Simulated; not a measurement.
**NbIn2Se3: competing structures**

These are results of an electronic-structure code, DFT PBE, scalar-relativistic, plane waves, PAW, not measurements. All cells share a 420 eV cutoff and Γ-centred k meshes spaced at most about 0.3 Å⁻¹ (about 0.25 or finer for metals, 2π included). Spin is collinear in cells that carry moments; the others ran without spin or lost their moments.

Formation energies are uncorrected and refer to the elements' standard structures at the same level.

Temperature and zero-point effects are left out. Only the structures computed here compete, so a lower one can exist. Weakly bound directions are ill-defined at this level, which has no dispersion term (P-6m2, P-3m1), and this can change margins and order among such cells. In P-6m2, P-3m1, Cm, P4/mmm, P6/mmm at 38.6 Å³/atom an odd number of electrons in the primitive cell allows no gap without spin; a larger cell or a magnetic state could open one. A magnetic state wasn't ruled out in cells without spin, among them P-6m2, P-3m1, Cm, P4/mmm, P6/mmm at 38.6 Å³/atom. The reference form of Se is held partly by dispersion forces, which this level lacks. The magnetic state reached may not be the lowest.

Invented guesses were relaxed alike, and ends that match in structure, energy and magnetic state were merged. ΔE counts from the first row. Coordination counts Se atoms around In and Nb (those within 1.25 times the shortest such distance or 1.15 times the sum of covalent radii, 1.27 where that leaves under three; a plus sign parts nearer from farther groups; the shortest distance is added where it exceeds 1.18 times the sum of covalent radii; a slash parts the counts of unlike sites). The ends were matched against large subsets of the Crystallography Open Database and the Materials Project, so a missing match doesn't prove that a structure is unreported.

| # | reached from | type and space group | atoms | Å³/atom | coordination | ΔE (meV/atom) | gap on mesh (eV) | moments | in databases |
| --- | --- | --- | --- | --- | --- | --- | --- | --- | --- |
| 1 | a relaxed cell, shaken at random and relaxed again | Pmn2_1 (No. 31) | 12 | 26.3 | Nb 6, In 3+1/5 | 0 | 0.00 | none | no match |
| 2 | a cell proposed by chemical analogy | P-6m2 (No. 187) | 6 | 24.5 | Nb 6, In 3+3 | 48 | 0.00 | none | no match |
| 3 | random cell | P-3m1 (No. 164) | 6 | 26.5 | Nb 6, In 3 | 94 | 0.00 | none | no match |
| 4 | Hf2Ga3Co type (Cm) | Cm (No. 8) | 6 | 28.1 | Nb 4, In 3+2/2+4 | 195 | 0.00 | none | no match |
| 5 | Y2Co3Si type (R-3m) | R-3m (No. 166) | 6 | 25.4 | Nb 6, In 3 | 270 | 0.00 | none | no match |
| 6 | random cell | P4/mmm (No. 123) | 6 | 50.6 | Nb 2, In 4 from 3.7 Å | 773 | 0.00 | none | no match |
| 7 | random cell | P6/mmm (No. 191) | 6 | 38.6 | Nb 6, In 6 from 4.0 Å | 955 | 0.00 | none | no match |
| 8 | LaGe2Ir3 type (P6/mmm) | P6/mmm (No. 191) | 6 | 28.2 | Nb 12 from 4.1 Å, In 6 | 1163 | 0.00 | parallel, 3.2 μB | no match |

The lowest: Space group Pmn2_1 (No. 31), orthorhombic, a = 3.639 Å, b = 14.290 Å, c = 6.063 Å. Nb is surrounded by 6 Se at 2.61–2.65 Å; In on its first site is surrounded by 5 Se at 3.04–3.24 Å, 2 In at 3.28 Å and 2 In at 3.64 Å; around In on its second site lie 3 Se at 2.79–2.84 Å, 2 In at 3.28 Å and 1 Se at 3.29 Å; around Se on its first site lie 3 Nb at 2.61–2.65 Å and 2 In at 3.24 Å; around Se on its second site lie 3 Nb at 2.64 Å and 1 In at 3.06 Å; 1 more site not described. Its energy over the elements is −0.57 eV/atom. It lies below the elements, which doesn't yet make it stable against other compounds or structures. An observed structure of this formula, if there is one, may be missing.

```
Nb In Se
1.0
     3.63877    0.00000    0.00000
     0.00000   14.28972    0.00000
     0.00000    0.00000    6.06272
Nb In Se
2 4 6
Direct
  0.00000 0.49961 0.05759
  0.50000 0.50038 0.55759
  0.50000 0.78487 0.20680
  0.00000 0.93232 0.49347
  0.50000 0.06768 0.99347
  0.00000 0.21513 0.70681
  0.00000 0.61476 0.39116
  0.50000 0.61535 0.89755
  0.00000 0.38465 0.39755
  0.50000 0.38524 0.89116
  0.50000 0.08392 0.45171
  0.00000 0.91608 0.95171
```

The second: Space group P-6m2 (No. 187), hexagonal, a = 3.671 Å, c = 12.620 Å. Nb is surrounded by 6 Se at 2.66 Å; In is surrounded by 3 Se at 2.89 Å and 3 Se at 3.47 Å; around Se on a site of symmetry 3m lie 3 Nb at 2.66 Å; Se on a site of symmetry -6m2 is surrounded by 6 In at 2.89 Å. Counting Se atoms around In and Nb, the first has Nb 6, In 3+1/5 and the second has Nb 6, In 3+3. Shaken at random and relaxed again, row 3 came back. Cells without such a test can be saddle points. Some candidate types were left out of the draw beforehand, so a known form may be missing.
